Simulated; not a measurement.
**Calculated with an electronic-structure code: H, settings compared**

The input file (plane waves):

```yaml
crystal:
  lattice:
    - [2.61172311, -0.04538847, 0.02207295]
    - [-1.34516862, 2.40940181, 0.02233588]
    - [0.02935886, 0.05125313, 3.6361117]
  atoms:
    - { symbol: H, position: [0.232032, 0.009935, 0.309841] }
    - { symbol: H, position: [0.977203, 0.217359, 0.67923] }
    - { symbol: H, position: [0.714061, 0.733784, 0.008089] }
kpoints:
  mp_grid: { grid: [8, 7, 5], shift: [0.5, 0.5, 0.5] }
magnetization:
  spin_polarized: false
scf:
  occupations: { method: fermi_dirac, width: 0.0338 }
hamiltonian:
  pseudopotentials: { kind: paw }
  xc: r2scan
basis:
  ecutwfc: 500
output:
  forces: true
  stress: true
  eigenvalues: true
```

Run with:

```bash
dft run input.yaml --threads 1 --pin off --max-ram 2560MiB --backend cpu --events-out ev --progress --plain --runs-dir out
```

Origin of the cell: a known structure type with other elements, at an estimated volume, so it need not be a known compound.

Output of this run (shortened):

```
Pseudopotentials: kind: paw
Pseudopotential: H, paw, valence charge 1, recommended cutoff 500 eV (meta_gga), H.paw
Functional definition: r2SCAN
  exchange = r2scan_x(k0 = k0, k1 = k1, a1 = a1)
  correlation = r2scan_c
Crystal: 3 atoms, lattice volume = 22.653 Å³
Basis set: ecut = 500 eV, 569 PW (Γ), exchange–correlation on 80×96×108 points (64 copies of the dense FFT grid, shifted against one another)
Bands: 6, of which v1, the nominal top of the filled ones, is band 2 counted from 1 (1 counted from 0)
Symmetry: 1 space group operations
Space group: P1 (ITA 1), of the structure as read, at distance tolerance 2.8e-5 Å
k-points: 140 of 280 (time reversal used)
[… 2 lines left out …]
Initial density: superposition of atomic densities (neutral atoms: chi_scale 0, normalization atom), corrected by the library's trained network
Functional: x = r2scan, c = r2scan; τ floored in thin density (d = 2e-4 eV/Å³)
SCF iter   1: F=—  HF=-43.145368 eV  Δρ=3.22e-3  dr2=1.36e-3  dr2_τ=1.46e-3
SCF iter   2: F=—  HF=-43.143892 eV  Δρ=2.13e-3  dr2=5.77e-4  dr2_τ=3.22e-5  defer=33
SCF iter   3: F=—  HF=-43.143588 eV  Δρ=4.24e-4  dr2=5.80e-5  dr2_τ=2.43e-7  defer=33
SCF iter   4: F=—  HF=-43.143603 eV  Δρ=2.50e-4  dr2=1.24e-5  dr2_τ=1.68e-7  defer=33
SCF iter   5: F=—  HF=-43.143603 eV  Δρ=1.30e-4  dr2=3.95e-6  dr2_τ=3.79e-8  defer=33
SCF iter   6: F=-43.143605 eV  HF=-43.143605 eV  Δρ=8.20e-6  dr2=1.60e-8  dr2_τ=8.57e-11
SCF 1 converged in 6 iterations: F = -43.143605 eV  dr2 = 1.60e-8
SCF converged after 6 iterations
Free energy (F): -43.143605 eV
Harris-Foulkes:  -43.143605 eV  (|F-HF|=4.51e-9)
Internal energy: -43.141660 eV  (E = F + TS)
E sigma→0 (E₀):  -43.142632 eV
Entropy (-TS):   -0.001944 eV (-0.648 meV/atom)
Fermi energy:    -2.465827 eV
--- Per-component energies (eV) ---
  E_band       = -17.265375
  E_kinetic    = 29.425217
  E_local      = -25.235285  (includes V_loc(G=0)·N_el)
  E_nonlocal   = 3.073211
  E_hartree    = 2.934570
  E_xc         = -21.874038
  E_vxc        = -30.860413  (∫ρ·V_xc dr)
  E_paw        = -0.881779  (= ΣΔE_a)
  E_vpaw       = -1.166666  (= ΣTr[D̂ρ^β])
  E_aug_tail   = -0.000853  (compensation charges beyond the density's cutoff)
  E_vtau       = 1.630029  (kinetic-family band-sum trace: ∫τ·v_τ [+ j·A + Jᵃ·Aᵃ] dr)
  E_ewald      = -30.582703
  E_smearing   = -0.001944  (= −TS)
  Σ components = -43.143605   (vs F -43.143605, Δ=0.00e0)
--- Forces (eV/Å), atoms counted from 1 ---
  atom   1  H     -1.559712    -0.082731     0.039053
  atom   2  H      0.736198    -1.434906    -0.004398
  atom   3  H      0.823519     1.517619    -0.034656
  max |Σ_I F_I| component: 1.84e-5 eV/Å
--- Stress (GPa, compression-positive) ---
      -15.397651      -0.818918       0.746539
       -0.818918     -15.959399       0.026908
        0.746539       0.026908     -28.944882
  P = ⅓ Tr σ = -20.1006 GPa (-201.006 kbar)
```

The same input was run again with these changes:

1. `scf.occupations.method` fermi_dirac → cold; `scf.occupations.width` 0.0338 → 0.2; `hamiltonian.dispersion` default → d4
2. `hamiltonian.xc` r2scan → pbe; `scf.algorithm` default → density_mixing
3. `scf.occupations.method` fermi_dirac → gaussian; `scf.occupations.width` 0.0338 → 0.01; `magnetization` { spin_polarized: false } → { spin_polarized: true } (starts: small); `scf.convergence.dr2_threshold` default → 1.0e-11; typed moments: H1 0.2, H2 0.2, H3 0.2
4. `hamiltonian.hubbard` default → { sites: [{ species: H, l: p, u_eff: 20.0 }] }; `scf.max_iter` default → 80

```
 run            end  SCF iterations  P (GPa)  max force component (eV/Å)  moment (μB)  ΔE(σ→0) (meV/atom)
base      converged               6   -20.10                       1.560            –                   0
   1      converged               6   -20.75                       1.568            –                   –
   2      converged               6   -19.27                       1.389            –                   –
   3      converged              22   -20.09                       1.578         0.00               -0.06
   4  input refused               0        –                           –            –                   –
```

Energies are compared only where functional, datasets, charge and starting cell are the same.

Not properties of the system: run 1 (too coarse or loose: `scf.occupations.width` = 0.2).

Caveats of the base run: no moments, though an odd count or open d shells may carry them; the k mesh is coarse if the cell is a metal.

Run 1: wide smearing.
Run 3: a starting moment was lost.

The base run ran for 3.3 s of wall time on 1 CPU thread(s) of a shared host, from the program's own first density.
